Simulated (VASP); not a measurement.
# SbPt (P1) in VASP: a series of runs, part 2 of 2

VASP 6.6.1. The steps go on from the part before.

## 3. Single point, PBEsol

INCAR reads:

```
SYSTEM = SbPt
PREC     = Accurate       ! precision mode
ENCUT    = 520            ! plane-wave cutoff, eV
EDIFF    = 1E-7           ! SCF threshold, eV
ISMEAR   = -5             ! smearing method
SIGMA    = 0.1            ! smearing width, eV
LREAL    = .FALSE.        ! projectors in reciprocal space
LASPH    = .TRUE.         ! aspherical terms in the spheres
NELM     = 100            ! most SCF steps
ALGO     = Normal         ! electronic algorithm
ISIF     = 2              ! what is computed and relaxed
LWAVE    = .FALSE.        ! write WAVECAR
LCHARG   = .TRUE.         ! write CHGCAR
GGA      = PS             ! functional
LELF     = .TRUE.         ! ELF
LVHAR    = .TRUE.       
NBANDS   = 23             ! bands
```

KPOINTS reads:

```
Automatic mesh
0
G
  4 4 3
  0 0 0
```

POSCAR reads:

```
SbPt
1.0
    2.1141140000      3.6486020000      0.0265680000
   -2.0484780000      3.6107070000      0.0113240000
    0.0201960000      0.0289860000      5.5001370000
Pt Sb
2 2
Direct
    0.9634490490      0.0323832634      0.0233353056
    0.9750190305      0.9474476340      0.4683230249
    0.3323415258      0.3203785670      0.2809256176
    0.6125666014      0.8123371296      0.7635725119
```

Potentials or basis: VASP PAW PBE potentials, release 64 (Pt, Sb).

Command:

```console
$ cat potpaw_PBE.64/Pt/POTCAR potpaw_PBE.64/Sb/POTCAR > POTCAR
$ mpirun -np 1 vasp_std > vasp.out
```

OUTCAR:

```text
SYSTEM = SbPt
   PREC = Accurate
   ENCUT = 520
   EDIFF = 1E-7
   ISMEAR = -5
   LREAL = .FALSE.
   LASPH = .TRUE.
   NELM = 100
   ISIF = 2
   GGA = PS

 ion  position               nearest neighbor table
   1  0.963  0.032  0.023-   2 2.47   4 2.55   3 2.69   4 2.79   3 2.79   3 2.92   2 3.07   4 3.14

   2  0.975  0.947  0.468-   4 2.47   1 2.47   3 2.48   3 2.57   3 2.83   4 2.96   1 3.07   4 3.51

   3  0.332  0.320  0.281-   2 2.48   2 2.57   1 2.69   1 2.79   2 2.83   1 2.92   4 3.22   4 3.38
                             4 3.74
   4  0.613  0.812  0.764-   2 2.47   1 2.55   1 2.79   2 2.96   1 3.14   3 3.22   3 3.38   2 3.51
                             3 3.74

  Warning from LATTYP: Got some problem with cell dimensions!
  Tried to take original basis but could not verify dimensions!
  LATTYP: Found a triclinic cell.
 ALAT       =     9.0281931209
 B/A-ratio  =     1.2124657945
 C/A-ratio  =     0.6092304831
 COS(alpha) =     0.0013641863
 COS(beta)  =     0.6083557324
 COS(gamma) =     0.7796339694

  Lattice vectors:

 A1 = (   6.1908740000,  -3.6017980000,  -5.4962170000)
 A2 = (   8.2595480000,  -7.1835190000,  -0.0074040000)
 A3 = (  -0.0201960000,  -0.0289860000,  -5.5001370000)

Analysis of symmetry for initial positions (statically):
=====================================================================
 Subroutine PRICEL returns:
 Original cell was already a primitive cell.

 Routine SETGRP: Setting up the symmetry group for a
 triclinic supercell.

 Subroutine GETGRP returns: Found  1 space group operations
 (whereof  1 operations were pure point group operations)
 out of a pool of  2 trial point group operations.

The static configuration has the point symmetry C_1 .

Analysis of symmetry for dynamics (positions and initial velocities):
=====================================================================
 Subroutine PRICEL returns:
 Original cell was already a primitive cell.

 Routine SETGRP: Setting up the symmetry group for a
 triclinic supercell.

[... 124 lines left out ...]
   EFERMI =   0.00;   METHOD = LEGACY
   ISMEAR =    -5;   SIGMA  =   0.10  broadening in eV -4-tet -1-fermi 0-gaus
   EFERMI_NEDOS =   21; number of points for ismear=-14 and -15
   IALGO  =     38    algorithm
   IMIX   =      4    mixing-type and parameters
     AMIX     =   0.40;   BMIX     =  1.00
     AMIX_MAG =   1.60;   BMIX_MAG =  1.00
  volume/ion in A,a.u.               =      20.77       140.18
  Fermi-wavevector in a.u.,A,eV,Ry     =   1.165732  2.202915 18.489390  1.358932
  Thomas-Fermi vector in A             =   2.302254
   LORBIT       =      0    0 simple, 1 ext, 2 COOP (PROOUT), +10 PAW based schemes
   GGA     = PS    functional components
   LHFCALC =     F    Hartree Fock is set to
   AEXX    =    0.0000 exact exchange contribution
   IVDW    =     0    specifies the selected vdW correction
   LEPSILON=     F    determine dielectric tensor
   LRPA    =     F    only Hartree local field effects (RPA)
 non-spin polarized calculation
 Fermi weights with tetrahedron method with Bloechl corrections
  energy-cutoff  :      520.00
  volume of cell :       83.09
 maximum number of plane-waves:      2258
   NGX = 15   NGY = 15   NGZ = 21

 number of electron      30.0000001 magnetization

 Free energy of the ion-electron system (eV)
  ---------------------------------------------------
  ext. energy  EPLUGINS =         0.00000000
  ---------------------------------------------------
  free energy    TOTEN  =       -23.23832393 eV

  energy without entropy =      -23.23832393  energy(sigma->0) =      -23.23832393

 E-fermi :   9.5093     XC(G=0): -11.4148

 val. band max:        9.6892072312   @ k =   0.0000   0.0000   0.3333
 cond. band min:       9.2963370812   @ k =   0.5000   0.2500   0.3333
 fundamental gap:     -0.3928701500
 Fermi energy:         9.5093292182

 k-point     1 :       0.0000    0.0000    0.0000
  band No.  band energies     occupation
      1      -3.3491      2.00000
      2       0.3877      2.00000
      3       2.5990      2.00000
      4       3.3299      2.00000
      5       3.6024      2.00000
      6       4.0122      2.00000
[... 613 lines left out ...]
     22      17.0891      0.00000
     23      17.5052      0.00000

 [... further k-points ...]
[... 5 lines left out ...]
  --------------------------------------------------------------------------------------
  -------------------------------------------------------------------------------------
  Total        4.6684038      4.4664443      8.3120235      0.3779621     -0.9445414     -0.8931146
  in kB       90.0180799     86.1238131    160.2758513      7.2880199    -18.2130351    -17.2214023
  external PRESSURE =     112.1392481 kB  Pullay stress =       0.0000000 kB

 VOLUME and BASIS-vectors are now :
 -----------------------------------------------------------------------------
  energy-cutoff  :      520.00
  volume of cell :       83.09
      direct lattice vectors                 reciprocal lattice vectors
     2.114114000  3.648602000  0.026568000     0.239006286  0.135601462 -0.001592236
    -2.048478000  3.610707000  0.011324000    -0.241509422  0.139937018  0.000149325
     0.020196000  0.028986000  5.500137000    -0.000657268 -0.000943123  0.181821037

 POSITION                                       TOTAL-FORCE (eV/Angst)
 -----------------------------------------------------------------------------------
      1.97098      3.63285      0.15431        -0.294324      1.711929     -3.216253
      0.12993      6.99199      2.61247        -0.161516      2.203767      3.299706
      0.05199      2.37752      1.55759        -0.059359     -1.054358     -1.208814
     -0.35360      5.19026      4.22523         0.515199     -2.861338      1.125361
 -----------------------------------------------------------------------------------
    total drift:                                0.000231     -0.000167     -0.000340

  FREE ENERGIE OF THE ION-ELECTRON SYSTEM (eV)
  ---------------------------------------------------
  free  energy   TOTEN  =       -23.2383239319 eV

  energy  without entropy=      -23.2383239319  energy(sigma->0) =      -23.23832393
```

It took 28 s on 1 thread of Intel Xeon 6975P-C (Granite Rapids), shared host; peak memory 0.22 GiB.

Results:

* Free energy: -23.2383 eV
* Pressure: 11.2 GPa
* Largest force: 3.971 eV/Å
* Band gap on the k mesh: none (metal or under the smearing width)

Forces in eV/Å, atoms in the order of the input:
```
Pt  -0.294  1.712 -3.216
Pt  -0.162  2.204  3.300
Sb  -0.059 -1.054 -1.209
Sb   0.515 -2.861  1.125
```

Stress tensor (GPa, compression positive):
```
 9.00  0.73 -1.72
 0.73  8.61 -1.82
-1.72 -1.82 16.03
```

Caveat: the k mesh is coarse (spacing up to 0.44 Å⁻¹), so the values aren't converged; the PAW data sets were made with another functional, which shifts forces and pressure a little; tetrahedron occupations give inexact forces and stress in metals. Spin-orbit coupling is left out, which matters for the levels of Pt, Sb.

## 4. Single point, PBEsol

INCAR reads:

```
PREC     = Accurate       # precision mode
ENCUT    = 520            # plane-wave cutoff, eV
EDIFF    = 1E-7           # SCF threshold, eV
ISMEAR   = -5             # smearing method
SIGMA    = 0.1            # smearing width, eV
LREAL    = F              # projectors in reciprocal space
LASPH    = T              # aspherical terms in the spheres
NELM     = 100            # most SCF steps
ALGO     = Normal         # electronic algorithm
ISIF     = 2              # what is computed and relaxed
LWAVE    = F              # write WAVECAR
LCHARG   = T              # write CHGCAR
GGA      = PS             # functional
LELF     = T              # ELF
LVHAR    = T            
NBANDS   = 23             # bands
```

KPOINTS reads:

```
regular mesh
0
Gamma
  4 4 3
```

POSCAR reads:

```
SbPt
1.0
    2.1141140000      3.6486020000      0.0265680000
   -2.0484780000      3.6107070000      0.0113240000
    0.0201960000      0.0289860000      5.5001370000
Pt Sb
2 2
Direct
    0.9636853071      0.0445645301     -0.0008486770
    0.9730102400      0.9538677086      0.4958628241
    0.3439495849      0.2967438275      0.2740923763
    0.6037984351      0.8061688990      0.7650291668
```

Command:

```console
$ cat potpaw_PBE.64/Pt/POTCAR potpaw_PBE.64/Sb/POTCAR > POTCAR
$ mpirun -np 1 vasp_std > vasp.out
```

Wall time 27 s (1 thread of Intel Xeon 6975P-C (Granite Rapids), shared host); peak memory 0.22 GiB.

Results (log left out):

```
Free energy            : -23.8373 eV
Pressure               : 6.0 GPa
Largest force          : 3.410 eV/Å
Band gap on the k mesh : none (metal or under the smearing width)
```

Forces in eV/Å, atoms in the order of the input:
```
Pt  -0.337  1.189  0.276
Pt   0.578  2.153 -0.838
Sb  -1.012 -0.209 -0.542
Sb   0.772 -3.133  1.105
```

Stress tensor (GPa, compression positive):
```
 2.10  3.83 -1.63
 3.83  9.78 -1.94
-1.63 -1.94  6.03
```

Levels at points of the mesh, in eV from the Fermi level:
| k point | band 11 | band 12 | band 13 | band 14 | band 15 | band 16 | band 17 | band 18 | band 19 | band 20 |
| --- | --- | --- | --- | --- | --- | --- | --- | --- | --- | --- |
| (0.00, 0.00, 0.00) | -2.53 | -2.25 | -0.65 | 0.36 | 1.37 | 1.92 | 2.94 | 3.37 | 3.61 | 4.25 |
| (0.50, 0.00, 0.00) | -2.99 | -2.53 | -2.37 | -2.25 | -1.78 | -0.59 | 2.04 | 2.49 | 4.53 | 4.86 |
| (0.00, 0.50, 0.00) | -2.78 | -2.36 | -2.32 | -2.11 | -1.72 | -0.23 | 1.30 | 3.41 | 3.98 | 4.94 |
| (0.50, 0.50, 0.00) | -3.05 | -2.50 | -2.41 | -2.06 | -1.86 | -0.57 | 2.20 | 2.88 | 4.26 | 5.01 |

Caveat: the k mesh is coarse (spacing up to 0.44 Å⁻¹), so the values aren't converged; the PAW data sets were made with another functional, which shifts forces and pressure a little; tetrahedron occupations give inexact forces and stress in metals. Spin-orbit coupling is left out, which matters for the levels of Pt, Sb.

## 5. Molecular dynamics, PBEsol

INCAR reads:

```
SYSTEM = SbPt
PREC = Accurate
ENCUT = 520
EDIFF = 1E-5
ISMEAR = -5
SIGMA = 0.1
LREAL = .FALSE.
LASPH = .TRUE.
NELM = 100
ALGO = Normal
ISIF = 2
LWAVE = .FALSE.
LCHARG = .FALSE.
GGA = PS
NBANDS = 23
IBRION = 0
NSW = 40
POTIM = 1.0
TEBEG = 600.0
TEEND = 600.0
ISYM = 0
NELMIN = 4
RANDOM_SEED = 724184 0 0
MDALGO = 1
ANDERSEN_PROB = 0.0
```

KPOINTS reads:

```
Automatic mesh
0
G
  4 4 3
  0 0 0
```

POSCAR reads:

```
SbPt
1.0
    2.1141140000      3.6486020000      0.0265680000
   -2.0484780000      3.6107070000      0.0113240000
    0.0201960000      0.0289860000      5.5001370000
Pt Sb
2 2
Direct
    0.9664870000      0.0179140000      0.0475630000
    0.9821820000      0.9466260000      0.4390030000
    0.3082400000      0.3525240000      0.2844640000
    0.6203240000      0.8046910000      0.7681930000
```

Potentials or basis: VASP PAW PBE potentials, release 64 (Pt, Sb).

Command:

```console
$ cat potpaw_PBE.64/Pt/POTCAR potpaw_PBE.64/Sb/POTCAR > POTCAR
$ mpirun -np 1 vasp_std > vasp.out
```

OUTCAR:

```text
SYSTEM = SbPt
   PREC = Accurate
   ENCUT = 520
   EDIFF = 1E-5
   ISMEAR = -5
   LREAL = .FALSE.
   LASPH = .TRUE.
   NELM = 100
   ISIF = 2
   GGA = PS
   IBRION = 0
   NSW = 40
   POTIM = 1.0
   TEBEG = 600.0
   ISYM = 0
   NELMIN = 4

 ion  position               nearest neighbor table
   1  0.966  0.018  0.048-   2 2.17   4 2.58   3 2.71   3 2.72   3 2.79   4 2.86   4 3.22   2 3.36

   2  0.982  0.947  0.439-   1 2.17   3 2.29   4 2.60   3 2.62   3 2.78   4 3.06   1 3.36   4 3.58

   3  0.308  0.353  0.284-   2 2.29   2 2.62   1 2.71   1 2.72   2 2.78   1 2.79   4 3.31   4 3.45
                             4 3.66
   4  0.620  0.805  0.768-   1 2.58   2 2.60   1 2.86   2 3.06   1 3.22   3 3.31   3 3.45   2 3.58
                             3 3.66

IMPORTANT INFORMATION: All symmetrisations will be switched off!
NOSYMM: (Re-)initialisation of all symmetry stuff for point group C_1.

----------------------------------------------------------------------------------------

                                     Primitive cell

  volume of cell :      83.0901

  direct lattice vectors                    reciprocal lattice vectors
     2.114114000  3.648602000  0.026568000     0.239006286  0.135601462 -0.001592236
    -2.048478000  3.610707000  0.011324000    -0.241509422  0.139937018  0.000149325
     0.020196000  0.028986000  5.500137000    -0.000657268 -0.000943123  0.181821037

  length of vectors
     4.216927841  4.151336579  5.500250457     0.274798647  0.279122182  0.181824671

  position of ions in fractional coordinates (direct lattice)
     0.966487000  0.017914000  0.047563000
     0.982182000  0.946626000  0.439003000
     0.308240000  0.352524000  0.284464000
     0.620324000  0.804691000  0.768193000

  ion indices of the primitive-cell ions
   primitive index   ion index
                 1           1
                 2           2
                 3           3
                 4           4

----------------------------------------------------------------------------------------

 KPOINTS: Automatic mesh

Automatic generation of k-mesh.
 Grid dimensions read from file:
 generate k-points for:    4    4    3

 Generating k-lattice:

  Cartesian coordinates                     Fractional coordinates (reciprocal lattice)
     0.059751572  0.033900366 -0.000398059     0.250000000 -0.000000000  0.000000000
    -0.060377356  0.034984255  0.000037331    -0.000000000  0.250000000  0.000000000
    -0.000219089 -0.000314374  0.060607012    -0.000000000  0.000000000  0.333333333

  Length of vectors
     0.068699662  0.069780545  0.060608224

  Shift w.r.t. Gamma in fractional coordinates (k-lattice)
     0.000000000  0.000000000  0.000000000

 TETIRR: Found    144 inequivalent tetrahedra from      288

 Subroutine IBZKPT returns following result:
 ===========================================

 Found     26 irreducible k-points:

 Following reciprocal coordinates:
            Coordinates               Weight
[... 37 lines left out ...]
   ISPIN  =      1    spin polarized calculation?
   LNONCOLLINEAR =      F non collinear calculations
   LSORBIT =      F    spin-orbit coupling
   LASPH  =      T    aspherical Exc in radial PAW
   ENCUT  =  520.0 eV  38.22 Ry    6.18 a.u.   7.84  7.72 10.23*2*pi/ulx,y,z
   NELM   =    100;   NELMIN=  4; NELMDL= -5     # of ELM steps
   EDIFF  = 0.1E-04   stopping-criterion for ELM
   LREAL  =      F    real-space projection
   EDIFFG = 0.1E-03   stopping-criterion for IOM
   NSW    =     40    number of steps for IOM
   IBRION =      0    ionic relax: 0-MD 1-quasi-New 2-CG
   NFREE  =      0    steps in history (QN), initial steepest desc. (CG)
   ISIF   =      2    stress and relaxation
   ISYM   =      0    0-nonsym 1-usesym 2-fastsym
   POTIM  = 1.0000    time-step for ionic-motion
   TEBEG  =  600.0;   TEEND  = 600.0 temperature during run
   PSTRESS=    0.0 pullay stress
   NELECT =      30.0000    total number of electrons
   NUPDOWN=      -1.0000    fix difference up-down
   EMIN   =  10.00;   EMAX   =-10.00  energy-range for DOS
   EFERMI =   0.00;   METHOD = LEGACY
   ISMEAR =    -5;   SIGMA  =   0.10  broadening in eV -4-tet -1-fermi 0-gaus
   EFERMI_NEDOS =   21; number of points for ismear=-14 and -15
   IALGO  =     38    algorithm
   IMIX   =      4    mixing-type and parameters
     AMIX     =   0.40;   BMIX     =  1.00
     AMIX_MAG =   1.60;   BMIX_MAG =  1.00
  volume/ion in A,a.u.               =      20.77       140.18
  Fermi-wavevector in a.u.,A,eV,Ry     =   1.165732  2.202915 18.489390  1.358932
  Thomas-Fermi vector in A             =   2.302254
   LORBIT       =      0    0 simple, 1 ext, 2 COOP (PROOUT), +10 PAW based schemes
   GGA     = PS    functional components
   LHFCALC =     F    Hartree Fock is set to
   AEXX    =    0.0000 exact exchange contribution
   IVDW    =     0    specifies the selected vdW correction
   LEPSILON=     F    determine dielectric tensor
   LRPA    =     F    only Hartree local field effects (RPA)
 molecular dynamics for ions
 non-spin polarized calculation
 Fermi weights with tetrahedron method with Bloechl corrections
  energy-cutoff  :      520.00
  volume of cell :       83.09
 maximum number of plane-waves:      2258
   NGX = 15   NGY = 15   NGZ = 21

--------------------------------------- Ionic step        1  -------------------------------------------

 number of electron      30.0000002 magnetization

 Free energy of the ion-electron system (eV)
  ---------------------------------------------------
  ext. energy  EPLUGINS =         0.00000000
  ---------------------------------------------------
  free energy    TOTEN  =       -20.79909016 eV

  energy without entropy =      -20.79909016  energy(sigma->0) =      -20.79909016

------------------------ aborting loop because EDIFF is reached ----------------------------------------

  FORCE on cell =-STRESS in cart. coord.  units (eV):
  Direction    XX          YY          ZZ          XY          YZ          ZX
  --------------------------------------------------------------------------------------
  -------------------------------------------------------------------------------------
  Total       11.7693297      5.1936776     25.2936834     -3.7765851     -0.6519747     -1.1195932
  in kB      226.9410488    100.1466252    487.7231921    -72.8216658    -12.5716448    -21.5884559
  external PRESSURE =     271.6036220 kB  Pullay stress =       0.0000000 kB
[... 121 lines left out ...]
  ENERGY OF THE ELECTRON-ION-THERMOSTAT SYSTEM (eV)
  ---------------------------------------------------
% ion-electron   TOTEN  =       -20.875596  see above
  kinetic energy EKIN   =         0.316247
  kin. lattice  EKIN_LAT=         0.000000  (temperature  815.53 K)
  nose potential ES     =         0.000000
  nose kinetic   EPS    =         0.000000
  ---------------------------------------------------
  total energy   ETOTAL =       -20.559349 eV

[... ionic steps 4 to 37 ...]

--------------------------------------- Ionic step       38  -------------------------------------------

 number of electron      30.0000000 magnetization

------------------------ aborting loop because EDIFF is reached ----------------------------------------
[... 91 lines left out ...]
--------------------------------------- Ionic step       40  -------------------------------------------

 number of electron      30.0000001 magnetization

 Free energy of the ion-electron system (eV)
  ---------------------------------------------------
  ext. energy  EPLUGINS =         0.00000000
  ---------------------------------------------------
  free energy    TOTEN  =       -24.31964102 eV

  energy without entropy =      -24.31964102  energy(sigma->0) =      -24.31964102

 E-fermi :   9.4886     XC(G=0): -11.4482

 val. band max:        9.6589078306   @ k =   0.0000   0.0000   0.3333
 cond. band min:       9.6545756938   @ k =  -0.0000  -0.2500   0.3333
 fundamental gap:     -0.0043321368
 Fermi energy:         9.4885819204

 k-point     1 :       0.0000    0.0000    0.0000
  band No.  band energies     occupation
      1      -3.2376      2.00000
      2       0.5721      2.00000
      3       2.7203      2.00000
      4       3.4598      2.00000
      5       3.9344      2.00000
      6       4.0674      2.00000
[... 613 lines left out ...]
     22      16.8219      0.00000
     23      17.5112      0.00000

 [... further k-points ...]
[... 5 lines left out ...]
  --------------------------------------------------------------------------------------
  -------------------------------------------------------------------------------------
  Total        0.1788125      2.9381447      0.8338574      1.4793003     -0.2727032      0.0810839
  in kB        3.4479369     56.6545129     16.0787805     28.5244761     -5.2583759      1.5634935
  external PRESSURE =      25.3937434 kB  Pullay stress =       0.0000000 kB
[... 25 lines left out ...]
  ENERGY OF THE ELECTRON-ION-THERMOSTAT SYSTEM (eV)
  ---------------------------------------------------
% ion-electron   TOTEN  =       -24.319641  see above
  kinetic energy EKIN   =         3.776406
  kin. lattice  EKIN_LAT=         0.000000  (temperature 9738.47 K)
  nose potential ES     =         0.000000
  nose kinetic   EPS    =         0.000000
  ---------------------------------------------------
  total energy   ETOTAL =       -20.543235 eV
```

Run time: 4.5 min. Hardware: 1 thread of Intel Xeon 6975P-C (Granite Rapids), shared host; peak memory 0.27 GiB.

Caveat: the k mesh is coarse (spacing up to 0.44 Å⁻¹), so the values aren't converged; the PAW data sets were made with another functional, which shifts forces and pressure a little.
